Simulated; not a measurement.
The cell below belongs to a search over invented structures; it isn't taken from experiment.

Input and command of a plane-wave DFT calculation:

```yaml
crystal:
  lattice:
    - [-1.7173282194, -2.9445713389, -0.0142230228]
    - [-0.0484061523, 1.9648525705, -5.3586698612]
    - [5.1710959098, -2.9556052252, 0.0425951416]
  atoms:
    - { symbol: Sr, position: [0.20897913, 0.4598024723, 0.7339664777] }
    - { symbol: Sr, position: [0.7765445974, 0.5149466491, 0.2736008896] }
    - { symbol: Mn, position: [0.0075266288, -0.0056431054, -0.020064289], spin: 4.66 }
    - { symbol: Mn, position: [0.4872111598, 0.0136190035, 0.4816202063], spin: 4.66 }
    - { symbol: O, position: [0.535886647, 0.1949063339, 0.8835761935], spin: 0.14 }
    - { symbol: O, position: [0.1078646087, 0.1909549543, 0.3556987278], spin: 0.14 }
    - { symbol: O, position: [0.9698914863, 0.8319810221, 0.6718705915], spin: 0.14 }
    - { symbol: O, position: [0.4060957421, 0.7994326702, 0.1197312026], spin: 0.14 }
basis:
  ecutwfc: 420
kpoints:
  mp_grid: { grid: [4, 4, 2] }
hamiltonian:
  xc: pbe
scf:
  occupations: { method: gaussian, width: 0.1 }
  lower_state_search: "off"
output:
  forces: true
  stress: true
  eigenvalues: true
  populations: true
magnetization:
  spin_polarized: true
relax:
  adjacent_minimum: "off"
  f_tol: 0.025
  max_steps: 60
  cell: { stress_tol: 0.25 }
```

```bash
dft run input.yaml --threads 1 --pin off --max-ram 2560MiB --backend cpu --events-out ev --progress --plain --runs-dir out
```

Processor: Arm Neoverse N1, 1 thread, on a host shared with other jobs.

Problem. How long does it run, and how much memory does it take?

Solution. About 8.4 min, peak memory 0.51 GiB. It solves 51 bands at 20 k points (after reduction by symmetry) with about 2315 plane waves (on the last cell), in 93 SCF iterations over 11 ionic steps.
